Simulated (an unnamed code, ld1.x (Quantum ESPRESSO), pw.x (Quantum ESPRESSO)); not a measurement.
## From atom to crystal: ultrasoft potential for Nb (Z = 41)

niobium, ultrasoft, made with ld1.x (Quantum ESPRESSO) 7.5 (PBE, scalar-relativistic). Core [Ar] 3d10 4s2, reference 4p6 4d4 5s1 5p0. Waves: 5s (bound): rcut 3.45, rcutus 3.75 bohr; 5s channel at 0.35 Ry: rcut 3.45, rcutus 3.75 bohr; 4p (bound): rcut 2.05, rcutus 2.85 bohr; 5p (bound, empty): rcut 2.05, rcutus 2.85 bohr; 4d (bound): rcut 2.20, rcutus 2.50 bohr; 4d channel at 0.65 Ry: rcut 2.20, rcutus 2.50 bohr. Local part: all-electron potential smoothed inside 3.60 bohr (lloc = -2). Core correction: none. Augmentation charge: PSQ, inside the norm-conserving radii.

Atomic tests: cutoffs needed: 15 Ry and 25 Ry (the cutoffs (Ry, on a coarse ladder) from which the occupation-weighted sum of valence levels, in a spherical-Bessel basis at the reference potential, stays within 10 and 1 mRy of its value at 400 Ry); ghost test: no extra level below or beside the all-electron valence levels (s, p, d, f tested) (spherical-Bessel basis up to 400 Ry, 20 bohr box); configuration tests: test run stopped at test 5 of 7 (negative rho), 2 before it not solved.

Crystal test: bcc Nb in pw.x 7.5, no spin, 14³ k-points, Fermi–Dirac smearing 0.01 Ry, cutoffs 40/320 Ry. The reference is all-electron LAPW (unnamed code) with the same functional, mesh and smearing; V0 and B0 come from Birch–Murnaghan fits to the pressures at five volumes. Errors are pseudo minus all-electron; Δ is the rms difference of the E(V) curves that follow from these fits, minima aligned, over ±6 % about the mean V0. Mesh and smearing are coarse, so the numbers serve the comparison and aren't converged zero-temperature values; the lattice is a test structure that the element need not adopt.

```
V (Å³/atom)  P all-electron (GPa)  P pseudo (GPa)
     17.270                  9.63           33.80
     17.725                  4.62           25.67
     18.179                  0.16           18.57
     18.633                 -3.83           12.32
     19.088                 -7.38            6.81
```

All-electron: a0 = 3.314 Å (V0 = 18.20 Å³/atom), B0 = 167.9 GPa.

Pseudopotential: mean pressure error (GPa): +18.79. The pressure does not cross zero within the volumes sampled, so no fit is given. The largest radius (3.75 bohr) exceeds half the bond length (2.71 bohr), so the spheres overlap, which is one possible source of error among others. This is a poor potential for the solid. Atomic configuration tests: test run stopped at test 5 of 7 (negative rho), 2 before it not solved.

Problem. At the middle volume, how do free energy and pressure move when the wave cutoff is lowered (ecutrho held at 320 Ry)?

Solution.

```csv
cutoff (Ry),shift of F (meV/atom),shift of P (GPa)
18,+50.7,+0.27
24,+15.6,-0.51
32,+2.0,+0.09
```

The run at the middle volume (104 k-points, 10 iterations) took about 12 s on one core of a shared host (Neoverse-V2, 96 threads, 742 GiB, load 13).
